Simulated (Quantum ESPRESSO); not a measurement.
PtS in Quantum ESPRESSO: the effect of functional

The system is PtS.

```
Pt S
1.0
     4.09073    0.00000    0.00000
    -2.04537    3.54268    0.00000
     0.00000    0.00000    6.69968
Pt S
2 2
Direct
  0.66667 0.33333 0.00000
  0.33333 0.66667 0.50000
  0.66667 0.33333 0.62520
  0.33333 0.66667 0.12520
```

The cell comes from a database or a generator and needn't be the stable form of this composition.

Alike in all runs:

* Program: Quantum ESPRESSO 7.5
* Task: single point
* Potentials or basis: PseudoDojo 0.4.1 SR LDA stringent
* Cutoff: 1034 eV
* Density cutoff: 4136 eV
* k mesh: 5 × 5 × 3
* Occupations: gaussian, width 0.05 eV
* Spin: collinear spin, ferromagnetic start
* Starting moments: [2.0, 2.0, 0.0, 0.0] μB
* Hubbard terms: Pt d U = 4 eV

```tsv
functional	pressure (GPa)
LDA	?
PBEsol	-17.3
PBE	-13.7
revPBE	-12.2
RPBE	-11.6
PW91	-13.6
```

**Question.** What does the run with functional LDA give?

**Answer.** Pressure -19.0 GPa.

Caveats: the potentials were made for another functional, which shifts forces and pressure (some runs).

Wall time of the runs with 4 atoms in the input: LDA+U single point, 51 s; PW91+U single point, 59 s; PBEsol+U single point, 60 s; PBE+U single point, 60 s; RPBE+U single point, 65 s; revPBE+U single point, 69 s. They ran on 2 MPI ranks of Arm Neoverse V2. This isn't a like-for-like benchmark. The hosts were shared with other jobs.
